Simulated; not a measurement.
Computed with an electronic-structure code, DFT PBE, scalar-relativistic, plane waves, PAW. All cells share a 420 eV cutoff and Γ-centred k meshes spaced about 0.3 Å⁻¹ or finer (0.25 for metals, 2π included). No spin polarisation.

All energies are static (0 K, no zero-point motion).

Two relaxed structures of Zn₃O:

A.

```
Zn O
1.0
     2.99934    0.00000    0.00000
    -1.49967    2.59750    0.00000
     0.00000    0.00000    6.76853
Zn O
3 1
Cartesian
  0.0000 1.7317 1.3267
  1.4997 0.8658 5.4419
  0.0000 0.0000 3.3843
  0.0000 0.0000 0.0000
```

B.

```
Zn O
1.0
     3.09816    0.00000    0.00000
    -1.54908    2.68309    0.00000
     0.00000    0.00000    6.88604
Zn O
3 1
Direct
  0.00000 0.00000 0.06320
  0.33333 0.66667 0.64955
  0.66667 0.33333 0.36869
  0.33333 0.66667 0.92856
```

Task: Which would you expect to be lower, and how large is the difference?

Result: B is lower, by 68 meV/atom. A has space group P-3m1 (No. 164), 13.2 Å³/atom and no gap on its mesh; B has space group P3m1 (No. 156), 14.3 Å³/atom and no gap. Counting Zn atoms around O (those within 1.25 times the shortest such distance or 1.15 times the sum of covalent radii), A has O 6 and B has O 4. The lower one is the more open, so pressure narrows the difference. Both come from trial cells of a structure search.

Trial moments fell under 0.15 μB along the way in P-3m1 and P3m1; another start might hold them. Cells relaxed within their symmetry can be saddle points.

Wall time of the runs, where recorded: PBE single point (4 runs, 4 atoms), 12 to 27 s each on one thread; PBE cell relaxation (2 runs, 4 atoms), 58 s to 3.5 min each on one thread; PBE phonon run, 16 min on 3 threads. They ran on Intel Xeon at 2.5 GHz (Skylake/Cascade Lake). The times give a sense of scale, and aren't a controlled comparison. The hosts were shared with other jobs. The program was a development build.
